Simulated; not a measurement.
Orderings of Lu₃AlAs₄ on the rock salt lattice

Computed with an electronic-structure code, DFT PBE, scalar-relativistic, plane waves, PAW. All cells share a 420 eV cutoff and Γ-centred k meshes spaced about 0.3 Å⁻¹ or finer (0.25 for metals, 2π included). No spin polarisation.

All energies are static (0 K, no zero-point motion). Each row is a relaxed arrangement of Lu and Al on shared sites of the rock salt type. The column n gives the unlike atoms among the 12 nearest shared sites, averaged over those sites; energies count from the lowest row.

| row | space group | source | atoms | n (of 12) | V (Å³/atom) | gap on mesh (eV) | ΔE (meV/atom) |
| --- | --- | --- | --- | --- | --- | --- | --- |
| 1 | P4/mmm (No. 123) | invented | 8 | 4.00 | 22.33 | 0 | 0.0 |
| 2 | Cmmm (No. 65) | invented | 8 | 5.00 | 22.21 | 0 | ? |
| 3 | I4/mmm (No. 139) | invented | 8 | 6.00 | 22.42 | 0 | 16.3 |

The cell of row 2:

```yaml
crystal:
  lattice:
    - [3.95857, -5.67757, 0.00000]
    - [3.95857, 5.67757, 0.00000]
    - [0.00000, 0.00000, 3.95312]
  atoms:
    - { symbol: Lu, position: [0.50000, 0.00000, 0.00000] }
    - { symbol: Lu, position: [0.50000, 0.50000, 0.50000] }
    - { symbol: Lu, position: [0.00000, 0.50000, 0.00000] }
    - { symbol: Al, position: [0.00000, 0.00000, 0.50000] }
    - { symbol: As, position: [0.22999, 0.22999, 0.00000] }
    - { symbol: As, position: [0.24673, 0.75327, 0.50000] }
    - { symbol: As, position: [0.77001, 0.77001, 0.00000] }
    - { symbol: As, position: [0.75327, 0.24673, 0.50000] }
```

Q: Take rows 1 and 3 to fix a model with nearest pairs alone, and estimate the missing value.

A: The slope is (16.3 − 0.0)/(6.00 − 4.00) = 8.15 meV/atom for each unlike neighbour. At n = 5.00 that gives 0.0 + (8.15) × (5.00 − 4.00) = 8.2 meV/atom. The computed value is 8.2 meV/atom, so the model is off by 0.0. For this one row the model comes near; strain from unlike sizes and farther pairs are left out.

The k mesh leaves some 4 meV/atom of noise in the energy of each metallic cell. The one arrangement computed on the caesium chloride type lies 141 meV/atom higher than the lowest row. Only small cells were tried; in real samples the shared sites are often disordered. Some types were kept out of the candidates beforehand, so the set may lack a known form.

Run times: 8 of the runs behind this (PBE cell relaxation; inputs of 8 atoms) took 91 s to 7.7 min of wall time each (median 4.1 min), on one thread of Arm Neoverse V1. Launch command: `dft run input.yaml --threads 1 --pin off --max-ram 2560MiB --backend cpu --events-out ev --progress --plain --runs-dir out`. The hosts were shared, and the program was a development build.
